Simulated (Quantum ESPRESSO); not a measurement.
# TePb (Fm-3m): phonons against volume, part 4 of 8

Which modes of TePb drive its thermal expansion?

Quantum ESPRESSO 7.5; DFT LDA, scalar-relativistic, plane waves, GBRV ultrasoft pseudopotentials.

So far. Step 3 (Relaxation): After the last step pw.x solved the final cell once more on a basis chosen for it, which moves the energy without moving the atoms. Step 4 (Ground state at this cell): On a basis chosen for the relaxed cell the pressure is 0.008 GPa, small enough for phonons.

### 5. Born charges and dielectric tensor

In a polar crystal the Born charges and ε∞ give the long-range dipole term that a finite supercell misses. They are those of this k-mesh and were not tested on a denser one; where the gap is small they converge slowly, and the LO modes with them.

Contents of ph.in:

```
phonons
&inputph
   prefix = 'x'
   outdir = './tmp'
   fildyn = 'x.dyn'
   tr2_ph = 1.0d-18
   epsil = .true.
/
0.000000000 0.000000000 0.000000000
```

Contents of scf.in:

```
&control
   calculation = 'scf'
   prefix = 'x'
   outdir = './tmp'
   pseudo_dir = './pseudo'
   tprnfor = .true.
   tstress = .true.
/
&system
   ibrav = 0
   nat = 2
   ntyp = 2
   ecutwfc = 30.0
   ecutrho = 180.0
   occupations = 'fixed'
   nbnd = 12
/
&electrons
   conv_thr = 1.0d-12
   mixing_beta = 0.7
   electron_maxstep = 100
/
ATOMIC_SPECIES
 Te    127.6000  Te.upf
 Pb    207.2000  Pb.upf
CELL_PARAMETERS angstrom
     0.000000000    3.186240470    3.186240470
     3.186240470    0.000000000    3.186240470
     3.186240470    3.186240470    0.000000000
ATOMIC_POSITIONS crystal
 Te     0.500000000   0.500000000   0.500000000
 Pb     0.000000000   0.000000000   0.000000000
K_POINTS automatic
 8 8 8 0 0 0
```

Launch:

```sh
$ OMP_NUM_THREADS=1 mpirun -n 8 ph.x -nk 8 -in ph.in > ph.out
```

What it wrote:

```text
[banner, memory and clock lines left out]
Program PHONON v.7.5

     ./tmp/x.save/

     IMPORTANT: XC functional enforced from input :
     Exchange-correlation= PZ
                           (   1   1   0   0   0   0   0)
     Any further DFT definition will be discarded
     Please, verify this is what you really want

     G-vector sticks info

     Check: negative core charge=   -0.000002

     negative rho (up, down):  1.687E-02 0.000E+00
     Reading collected, re-writing distributed wavefunctions in ./tmp/

     Number and degeneracy of irreps per q-point
       N         xq(1)         xq(2)         xq(3)   N irreps
       1   0.000000000   0.000000000   0.000000000       2
        3   3

     Calculation of q =    0.0000000   0.0000000   0.0000000

     phonons

     bravais-lattice index     =            0
     lattice parameter (alat)  =       8.5152  a.u.
     unit-cell volume          =     436.5784 (a.u.)^3
     number of atoms/cell      =            2
     number of atomic types    =            2
     kinetic-energy cut-off    =      30.0000  Ry
     charge density cut-off    =     180.0000  Ry
     convergence threshold     =      1.0E-18
     beta                      =       0.7000
     number of iterations used =            4
     Exchange-correlation= PZ
                           (   1   1   0   0   0   0   0)

     celldm(1)=    8.51515  celldm(2)=    0.00000  celldm(3)=    0.00000
     celldm(4)=    0.00000  celldm(5)=    0.00000  celldm(6)=    0.00000

     crystal axes: (cart. coord. in units of alat)
               a(1) = (  0.0000  0.7071  0.7071 )
               a(2) = (  0.7071  0.0000  0.7071 )
               a(3) = (  0.7071  0.7071  0.0000 )

     reciprocal axes: (cart. coord. in units 2 pi/alat)
               b(1) = ( -0.7071  0.7071  0.7071 )
               b(2) = (  0.7071 -0.7071  0.7071 )
               b(3) = (  0.7071  0.7071 -0.7071 )

     Atoms inside the unit cell:

     Cartesian axes

     site n.  atom      mass           positions (alat units)
        1  Te    127.6000   tau(    1) = (    0.70711    0.70711    0.70711  )
        2  Pb    207.2000   tau(    2) = (    0.00000    0.00000    0.00000  )

     Computing dynamical matrix for
                    q = (   0.0000000   0.0000000   0.0000000 )

     49 Sym.Ops. (with q -> -q+G )

     G cutoff =  330.5960  (  17933 G-vectors)     FFT grid: ( 40, 40, 40)
     G cutoff =  220.3973  (   9721 G-vectors)  smooth grid: ( 30, 30, 30)
     number of k points=    29
                       cart. coord. in units 2pi/alat
        k(    1) = (   0.0000000   0.0000000   0.0000000), wk =   0.0039062
        k(    2) = (   0.0883883   0.0883883  -0.0883883), wk =   0.0312500
        k(    3) = (   0.1767767   0.1767767  -0.1767767), wk =   0.0312500
        k(    4) = (   0.2651650   0.2651650  -0.2651650), wk =   0.0312500
        k(    5) = (  -0.3535534  -0.3535534   0.3535534), wk =   0.0156250
        k(    6) = (   0.1767767   0.0000000   0.0000000), wk =   0.0234375
        k(    7) = (   0.2651650   0.0883883  -0.0883883), wk =   0.0937500
        k(    8) = (   0.3535534   0.1767767  -0.1767767), wk =   0.0937500
        k(    9) = (  -0.2651650  -0.4419417   0.4419417), wk =   0.0937500
        k(   10) = (  -0.1767767  -0.3535534   0.3535534), wk =   0.0937500
        k(   11) = (  -0.0883883  -0.2651650   0.2651650), wk =   0.0937500
        k(   12) = (   0.0000000  -0.1767767   0.1767767), wk =   0.0468750
        k(   13) = (   0.3535534   0.0000000   0.0000000), wk =   0.0234375
        k(   14) = (   0.4419417   0.0883883  -0.0883883), wk =   0.0937500
        k(   15) = (  -0.1767767  -0.5303301   0.5303301), wk =   0.0937500
        k(   16) = (  -0.0883883  -0.4419417   0.4419417), wk =   0.0937500
[...]
k(   22) = (   0.3535534   0.1767767   0.0000000), wk =   0.0937500
        k(   23) = (  -0.2651650  -0.4419417   0.6187184), wk =   0.1875000
        k(   24) = (  -0.1767767  -0.3535534   0.5303301), wk =   0.0937500
        k(   25) = (  -0.1767767  -0.5303301   0.7071068), wk =   0.0937500
        k(   26) = (  -0.0883883  -0.4419417   0.6187184), wk =   0.1875000
        k(   27) = (   0.0000000  -0.3535534   0.5303301), wk =   0.0937500
        k(   28) = (  -0.7071068   0.1767767  -0.0000000), wk =   0.0468750
        k(   29) = (  -0.7071068   0.3535534   0.0000000), wk =   0.0234375

     PseudoPot. # 1 for Te read from file:
     ./pseudo/Te.upf
     Pseudo is Ultrasoft + core correction, Zval =  6.0
     Using radial grid of  891 points,  5 beta functions with:
                l(1) =   0
                l(2) =   0
                l(3) =   1
                l(4) =   1
                l(5) =   2
     Q(r) pseudized with  6 coefficients,  rinner =    1.800   1.800   1.800
                                                       1.800   1.800

     PseudoPot. # 2 for Pb read from file:
     ./pseudo/Pb.upf
     Pseudo is Ultrasoft + core correction, Zval = 14.0
     Using radial grid of  899 points,  6 beta functions with:
                l(1) =   0
                l(2) =   0
                l(3) =   1
                l(4) =   1
                l(5) =   2
                l(6) =   2
     Q(r) pseudized with  6 coefficients,  rinner =    1.000   1.000   1.000
                                                       1.000   1.000

     Mode symmetry, O_h (m-3m)  point group:

     Electric field:
     Dielectric constant
     Born effective charges as d Force / d E

     Atomic displacements:
     There are    2 irreducible representations

     Representation     1      3 modes -  To be done

     Representation     2      3 modes -  To be done

     Alpha used in Ewald sum =   1.8000

     negative rho (up, down):  1.687E-02 0.000E+00

     Electric Fields Calculation

      thresh= 1.000E-02 alpha_mix =  0.700 |ddv_scf|^2 =  4.920E-07

      thresh= 7.014E-05 alpha_mix =  0.700 |ddv_scf|^2 =  6.303E-08

      thresh= 2.511E-05 alpha_mix =  0.700 |ddv_scf|^2 =  3.774E-09

      thresh= 6.143E-06 alpha_mix =  0.700 |ddv_scf|^2 =  1.107E-10

      thresh= 1.052E-06 alpha_mix =  0.700 |ddv_scf|^2 =  8.476E-13

      thresh= 9.207E-08 alpha_mix =  0.700 |ddv_scf|^2 =  2.132E-15

      thresh= 4.617E-09 alpha_mix =  0.700 |ddv_scf|^2 =  7.416E-17

      thresh= 8.612E-10 alpha_mix =  0.700 |ddv_scf|^2 =  3.914E-19

     End of electric fields calculation

          Dielectric constant in cartesian axis

          (      36.689679319       0.000000000       0.000000000 )
          (       0.000000000      36.689679319       0.000000000 )
          (       0.000000000       0.000000000      36.689679319 )

          Effective charges (d Force / dE) in cartesian axis without acoustic sum rule applied (asr)

           atom    1  Te    Mean Z*:       -5.99844
      Ex  (       -5.99844        0.00000       -0.00000 )
      Ey  (        0.00000       -5.99844        0.00000 )
      Ez  (       -0.00000        0.00000       -5.99844 )
           atom    2  Pb    Mean Z*:        5.93432
      Ex  (        5.93432       -0.00000        0.00000 )
      Ey  (        0.00000        5.93432        0.00000 )
      Ez  (        0.00000        0.00000        5.93432 )

          Effective charges Sum: Mean:       -0.06412
             -0.06412        0.00000        0.00000
             -0.00000       -0.06412        0.00000
              0.00000        0.00000       -0.06412

          Effective charges (d Force / dE) in cartesian axis with asr applied:
           atom    1  Te    Mean Z*:       -5.96638
      E*x (       -5.96638        0.00000       -0.00000 )
      E*y (        0.00000       -5.96638       -0.00000 )
      E*z (       -0.00000       -0.00000       -5.96638 )
           atom    2  Pb    Mean Z*:        5.96638
      E*x (        5.96638       -0.00000        0.00000 )
      E*y (       -0.00000        5.96638        0.00000 )
      E*z (        0.00000        0.00000        5.96638 )

     Representation #   1 modes #   1   2   3

     Self-consistent Calculation

      thresh= 1.000E-02 alpha_mix =  0.700 |ddv_scf|^2 =  2.236E-06

      thresh= 1.495E-04 alpha_mix =  0.700 |ddv_scf|^2 =  8.493E-07

      thresh= 9.216E-05 alpha_mix =  0.700 |ddv_scf|^2 =  5.356E-10

      thresh= 2.314E-06 alpha_mix =  0.700 |ddv_scf|^2 =  2.799E-11

      thresh= 5.291E-07 alpha_mix =  0.700 |ddv_scf|^2 =  1.082E-12

      thresh= 1.040E-07 alpha_mix =  0.700 |ddv_scf|^2 =  1.898E-15

      thresh= 4.357E-09 alpha_mix =  0.700 |ddv_scf|^2 =  9.153E-17

      thresh= 9.567E-10 alpha_mix =  0.700 |ddv_scf|^2 =  4.358E-19

     End of self-consistent calculation

     Convergence has been achieved

     Representation #   2 modes #   4   5   6

     Self-consistent Calculation

      thresh= 1.000E-02 alpha_mix =  0.700 |ddv_scf|^2 =  4.107E-08

      thresh= 2.026E-05 alpha_mix =  0.700 |ddv_scf|^2 =  6.695E-09

      thresh= 8.182E-06 alpha_mix =  0.700 |ddv_scf|^2 =  3.645E-10

      thresh= 1.909E-06 alpha_mix =  0.700 |ddv_scf|^2 =  1.217E-11

      thresh= 3.488E-07 alpha_mix =  0.700 |ddv_scf|^2 =  5.431E-14

      thresh= 2.330E-08 alpha_mix =  0.700 |ddv_scf|^2 =  9.180E-16

      thresh= 3.030E-09 alpha_mix =  0.700 |ddv_scf|^2 =  1.271E-17

      thresh= 3.565E-10 alpha_mix =  0.700 |ddv_scf|^2 =  1.138E-19

     End of self-consistent calculation

     Convergence has been achieved

     Number of q in the star =    1
     List of q in the star:
          1   0.000000000   0.000000000   0.000000000

          Dielectric constant in cartesian axis

          (      36.689679319       0.000000000       0.000000000 )
          (       0.000000000      36.689679319       0.000000000 )
          (       0.000000000       0.000000000      36.689679319 )

          Effective charges (d Force / dE) in cartesian axis without acoustic sum rule applied (asr)

           atom    1  Te    Mean Z*:       -5.99844
      Ex  (       -5.99844        0.00000       -0.00000 )
      Ey  (        0.00000       -5.99844        0.00000 )
      Ez  (       -0.00000        0.00000       -5.99844 )
           atom    2  Pb    Mean Z*:        5.93432
      Ex  (        5.93432       -0.00000        0.00000 )
      Ey  (        0.00000        5.93432        0.00000 )
      Ez  (        0.00000        0.00000        5.93432 )

          Effective charges Sum: Mean:       -0.06412
             -0.06412        0.00000        0.00000
             -0.00000       -0.06412        0.00000
              0.00000        0.00000       -0.06412

          Effective charges (d Force / dE) in cartesian axis with asr applied:
           atom    1  Te    Mean Z*:       -5.96638
      E*x (       -5.96638        0.00000       -0.00000 )
      E*y (        0.00000       -5.96638       -0.00000 )
      E*z (       -0.00000       -0.00000       -5.96638 )
           atom    2  Pb    Mean Z*:        5.96638
      E*x (        5.96638       -0.00000        0.00000 )
      E*y (       -0.00000        5.96638        0.00000 )
      E*z (        0.00000        0.00000        5.96638 )

     Diagonalizing the dynamical matrix

     q = (    0.000000000   0.000000000   0.000000000 )

 **************************************************************************
     freq (    1) =      -0.168450 [THz] =      -5.618902 [cm-1]
     freq (    2) =      -0.168450 [THz] =      -5.618902 [cm-1]
     freq (    3) =      -0.168450 [THz] =      -5.618902 [cm-1]
     freq (    4) =       1.271567 [THz] =      42.414919 [cm-1]
     freq (    5) =       1.271567 [THz] =      42.414919 [cm-1]
     freq (    6) =       1.271567 [THz] =      42.414919 [cm-1]
 **************************************************************************

     Mode symmetry, O_h (m-3m)  point group:

     freq (   1-   3) =         -5.6  [cm-1]   --> T_1u G_15  G_4- I
     freq (   4-   6) =         42.4  [cm-1]   --> T_1u G_15  G_4- I
```

Elapsed: 74 s, on 8 MPI ranks of Arm Neoverse N1, shared host; 9.9 min of CPU time.

This step gave:

```yaml
gamma_frequencies: -5.62, -5.62, -5.62, 42.41, 42.41, 42.41 cm⁻¹ (negative: imaginary)
gamma_symmetry: T_1u G_15 G_4- I, T_1u G_15 G_4- I, T_1u G_15 G_4- I, T_1u G_15 G_4- I, T_1u G_15 G_4- I, T_1u G_15 G_4- I
```

ε∞:

```
36.69  0.00  0.00
 0.00 36.69  0.00
 0.00  0.00 36.69
```

Born charge (rows field, columns displacement), before the sum rule (e), principal values of the symmetric part by kind of site:

```
atom  atoms with these values    low  middle   high   mean
 Te1                        1  -6.00   -6.00  -6.00  -6.00
 Pb2                        1   5.93    5.93   5.93   5.93
```

In full for Te1:

```
-6.00  0.00  0.00
 0.00 -6.00  0.00
 0.00  0.00 -6.00
```

The Born charges sum to zero within 0.064 e; the rest is removed before use. Acoustic frequencies in this log differ from zero by the error of the sum rule, which ph.x does not impose.

(Part 4 of 8 ends here.)

[Logs are printed without paths, hosts, clocks, repeated set-up lines and the standing remarks that a program may print on its own settings, such as how far it seeks lower states.]

[Hosts, paths, dates, database ids (printed as entryN), source tags and the programs' standing remarks are cut or masked in the printed files.]

[A step with changed settings may run another functional than the one named; its input shows which.]

[Of the runs on displaced cells, only some may be shown.]
